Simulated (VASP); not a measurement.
# LiH (strained rocksalt), PBE single-point calculation: the unnamed code's output and VASP's

```cif
data_structure
_symmetry_space_group_name_H-M 'P 1'
_symmetry_Int_Tables_number 1
_cell_length_a 2.8256
_cell_length_b 2.8256
_cell_length_c 2.8327
_cell_angle_alpha 59.917
_cell_angle_beta 59.917
_cell_angle_gamma 60.166
_cell_volume 15.99
loop_
_atom_site_label
_atom_site_type_symbol
_atom_site_fract_x
_atom_site_fract_y
_atom_site_fract_z
_atom_site_occupancy
Li1 Li 0.00000 0.00000 0.00000 1
H1 H 0.50000 0.50000 0.50000 1
```

The unnamed code printed

```
SCF 1 converged in 6 iterations: F = -221.391631 eV  dr2 = 3.75e-12
  greatest PAW one-centre occupation: 1.000 electrons in one spin orbital (limit 2), on the Li atom at site 0 (counted from 0), in its partial waves of l = 0
NSCF: frozen V_eff on 8 k-points
SCF converged after 6 iterations
Free energy (F): -221.391631 eV
Harris-Foulkes:  -221.391631 eV  (|F-HF|=1.56e-12)
Internal energy: -221.391631 eV  (E = F + TS)
E sigma→0 (E₀):  -221.391631 eV
Fermi energy:    2.260569 eV
--- Per-component energies (eV) ---
  E_band       = -90.051146
  E_kinetic    = 36.047584
  E_local      = -124.346577  (includes V_loc(G=0)·N_el)
  E_nonlocal   = -31.723284
  E_hartree    = 34.743939
  E_xc         = -20.248797
  E_vxc        = -26.142588  (∫ρ·V_xc dr)
  E_paw        = -21.553082  (= ΣΔE_a)
  E_vpaw       = -13.372975  (= ΣTr[D̂ρ^β])
  E_aug_tail   = -0.001178  (compensation charges beyond the density's cutoff)
  E_ewald      = -94.310238
  E_smearing   = -0.000000  (= −TS)
  E_closure    = 0.000000  (closes the sum)
  Σ components = -221.391631   (vs F -221.391631, Δ=0.00e0)
--- Forces (eV/Å), atoms counted from 1 ---
  atom   1  Li    -0.00000000     0.00000000     0.00000000
  atom   2  H      0.00000000     0.00000000     0.00000000
  max |Σ_I F_I| component: 7.77e-31 eV/Å
--- Stress (GPa, compression-positive) ---
        0.094425       0.000000       0.000000
        0.000000       0.094425      -0.000000
        0.000000       0.000000       0.454993
  P = ⅓ Tr σ = 0.2146 GPa (2.146 kbar)
--- Band table (eV; the first three rows and the last of 102) ---
  k-point 0: bands = ["-43.4891", "-4.6940", "16.9508", "18.6962", "18.7400", "18.7400"]
  k-point 1: bands = ["-43.4846", "-4.5165", "15.4571", "17.7390", "18.3312", "18.3396"]
  k-point 2: bands = ["-43.4727", "-3.9973", "12.1782", "16.4679", "17.6940", "17.7190"]
  k-point 101: bands = ["-43.4266", "0.7986", "3.7985", "11.5679", "11.5679", "14.7443"]
```

Datasets and cutoffs are each program's own. VASP's cell holds 4 valence electrons and the unnamed code's 4. The unnamed code's stress includes a Pulay correction; VASP's doesn't.

Q: What does VASP give for the same cell and level of theory?

A: gap between bands v and c 2.93 eV; least direct gap 2.96 eV; pressure 0.0 GPa.

From OUTCAR

```
k-points           NKPTS =    102   k-points in BZ     NKDIM =    102   number of bands    NBANDS=      9

   NELECT =       4.0000    total number of electrons

   dimension x,y,z NGX =    24 NGY =   24 NGZ =   24
   dimension x,y,z NGXF=    48 NGYF=   48 NGZF=   48

  energy-cutoff  :      520.00
  volume of cell :       15.99
      direct lattice vectors                 reciprocal lattice vectors
     0.000000000  2.002994841  1.992979867    -0.249626205  0.249626205  0.250880608
     2.002994841  0.000000000  1.992979867     0.249626205 -0.249626205  0.250880608
     2.002994841  2.002994841  0.000000000     0.249626205  0.249626205 -0.250880608

 k-points in reciprocal lattice and weights: KPOINTS created by Atomic Simulation Env
   0.00000000  0.00000000  0.00000000       0.001
   0.10000000  0.00000000  0.00000000       0.008
   0.20000000  0.00000000  0.00000000       0.008
   0.30000000  0.00000000  0.00000000       0.008
   0.40000000 -0.00000000  0.00000000       0.008
   0.50000000 -0.00000000  0.00000000       0.004
   0.10000000  0.10000000  0.00000000       0.002
   0.20000000  0.10000000  0.00000000       0.008
   ...

 E-fermi :   0.5232

 k-point     1 :       0.0000    0.0000    0.0000
  band No.  band energies     occupation
      1     -44.1604      2.00000
      2      -5.3359      2.00000
      3      16.3073      0.00000
      4      18.0571      0.00000
      5      18.1001      0.00000
      6      18.1001      0.00000
      7      22.8046      0.00000
      8      22.8046      0.00000
      9      22.8331      0.00000

 k-point     2 :       0.1000    0.0000    0.0000
  band No.  band energies     occupation
      1     -44.1559      2.00000
      2      -5.1587      2.00000
      3      14.8128      0.00000
      4      17.0918      0.00000
      5      17.6906      0.00000
      6      17.6985      0.00000
      7      22.2441      0.00000
      8      23.6548      0.00000
      9      23.6636      0.00000

 k-point     3 :       0.2000    0.0000    0.0000
  band No.  band energies     occupation
      1     -44.1441      2.00000
      2      -4.6405      2.00000
      3      11.5360      0.00000
      4      15.8183      0.00000
      5      17.0514      0.00000
      6      17.0768      0.00000
      7      23.0902      0.00000
      8      23.3691      0.00000
      9      23.5388      0.00000

 k-point     4 :       0.3000    0.0000    0.0000
  band No.  band energies     occupation
      1     -44.1293      2.00000
      2      -3.8423      2.00000
      3       8.3745      0.00000
      4      14.7676      0.00000
      5      16.6544      0.00000
      6      16.7111      0.00000
      7      21.2965      0.00000
      8      21.4479      0.00000
      9      24.6598      0.00000

 k-point     5 :       0.4000   -0.0000    0.0000
  band No.  band energies     occupation
      1     -44.1174      2.00000
      2      -2.9646      2.00000
      3       6.0075      0.00000
      4      14.0810      0.00000
      5      16.5841      0.00000
      6      16.6690      0.00000
      7      19.7985      0.00000
      8      19.9256      0.00000
      9      26.4985      0.00000

 k-point     6 :       0.5000   -0.0000    0.0000
  band No.  band energies     occupation
      1     -44.1129      2.00000
      2      -2.5247      2.00000
      3       5.0619      0.00000
      4      13.8436      0.00000
      5      16.6398      0.00000
      6      16.7398      0.00000
      7      19.2132      0.00000
      8      19.3262      0.00000
      9      27.5597      0.00000

 k-point     7 :       0.1000    0.1000    0.0000
  band No.  band energies     occupation
      1     -44.1544      2.00000
      2      -5.0960      2.00000
      3      15.0173      0.00000
      4      16.4290      0.00000
      5      16.4290      0.00000
      6      18.8958      0.00000
      7      20.0977      0.00000
      8      25.0963      0.00000
      9      25.0963      0.00000

 k-point     8 :       0.2000    0.1000    0.0000
  band No.  band energies     occupation
      1     -44.1450      2.00000
      2      -4.6813      2.00000
      3      12.6291      0.00000
      4      15.0916      0.00000
      5      15.4054      0.00000
      6      18.6541      0.00000
      7      20.3424      0.00000
      8      23.8198      0.00000
      9      26.2712      0.00000

 k-point     9 :       0.3000    0.1000    0.0000
  band No.  band energies     occupation
      1     -44.1312      2.00000
      2      -3.9539      2.00000
      3       9.3995      0.00000
      4      13.8764      0.00000
      5      14.8240      0.00000
      6      17.8541      0.00000
      7      21.8557      0.00000
      8      22.8418      0.00000
      9      24.3967      0.00000

 ...

  Total       -0.0155358     -0.0155358      0.0203180      0.0000000     -0.0000000     -0.0000000
  in kB       -1.5565115     -1.5565115      2.0356333      0.0000000     -0.0000000     -0.0000000
  external PRESSURE =      -0.3591299 kB  Pullay stress =       0.0000000 kB

 POSITION                                       TOTAL-FORCE (eV/Angst)
 -----------------------------------------------------------------------------------
      0.00000      0.00000      0.00000         0.000000      0.000000      0.000000
      2.00299      2.00299      1.99298         0.000000      0.000000      0.000000
 -----------------------------------------------------------------------------------
    total drift:                                0.000000     -0.000000     -0.000000

  FREE ENERGIE OF THE ION-ELECTRON SYSTEM (eV)
  ---------------------------------------------------
  free  energy   TOTEN  =        -6.1269427454 eV

  energy  without entropy=       -6.1269427454  energy(sigma->0) =       -6.12694275
```

Time and hardware: the PBE single point behind this (2 atoms in its input) took 11 s of wall time on one MPI rank of Intel Xeon Platinum 8488C. Command: `mpirun -np 1 vasp_std`. The host was shared with other jobs.
